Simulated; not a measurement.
Na2ClF, ordered on the rocksalt lattice (R-3m) with 4 atoms a cell, relaxed with r2SCAN. The symmetry is R-3m (No. 166, trigonal); a = 3.621 Å, c = 17.762 Å in the conventional setting, 16.81 Å³ an atom. F is surrounded by 6 Na at 2.43 Å; Cl is surrounded by 6 Na at 2.71 Å; Na is surrounded by 3 F at 2.43 Å and 3 Cl at 2.71 Å.

The axes x, y and z are those of this cell:
```
F Cl Na
1.0
     1.81069    1.04540    5.92066
    -1.81069    1.04540    5.92066
     0.00000   -2.09080    5.92066
F Cl Na
1 1 2
Direct
  0.00000 0.00000 0.00000
  0.50000 0.50000 0.50000
  0.26344 0.26344 0.26344
  0.73656 0.73656 0.73656
```

Unstrained: The PBE gap is direct at Γ: 4.339 eV. With r2SCAN the gap is 5.018 eV and direct, at Γ. HSE06 gives a direct gap of 5.778 eV at Γ. Meshes: PBE 8×8×8, r2SCAN 8×8×8, HSE06 6×6×6. Strains are changes of length per length, and xy shears are angles. After each strain the atoms were relaxed again with r2SCAN within the symmetry that the strain leaves, so tilts or polar shifts that break it weren't tested; points keep the names that they have in the unstrained zone. Simulation only: spin-unpolarised, and no claim that this is the phase found in nature.

**Question.** Apply biaxial -4.46 % in x and y, z held. How far does the gap move, against the unstrained cell?

**Answer.** PBE: the gap goes from 4.339 to 4.284 eV (-0.055 eV). r2SCAN: the gap goes from 5.018 to 4.945 eV (-0.073 eV). HSE06: the gap goes from 5.778 to 5.733 eV (-0.045 eV). The r2SCAN energy rises by 20.6 meV an atom.

**Question.** Estimate what xy shear, engineering strain (angle) +3.03 % does to the gap.

**Answer.** PBE: the gap goes from 4.339 to 4.279 eV (-0.060 eV); with r2SCAN the top three valence levels at Γ, grouped 2+1 from the top over 1138 meV, become 1+1+1 over 1201 meV. r2SCAN: the gap goes from 5.018 to 4.956 eV (-0.062 eV). The r2SCAN energy rises by 0.9 meV an atom.

The splittings at Γ are without spin-orbit coupling, which regroups them where it is of like size or larger.

Wall-clock times with 4 atoms in the input: PBE band structure, 5.3 s on 2 threads; PBE single point (2 runs), 2.4 to 9.1 s each on 4 threads; r2SCAN single point (3 runs), 7.6 to 27 s each on 2 to 4 threads; PBE relaxation, 28 s on 2 threads; r2SCAN relaxation, 43 s on 2 threads; HSE06 single point (2 runs), 1.9 to 5.1 min each on 2 to 4 threads. They ran on Arm Neoverse N1 (where recorded). Each time covers all that its run computed. Some hosts were shared, and the program was a development build.
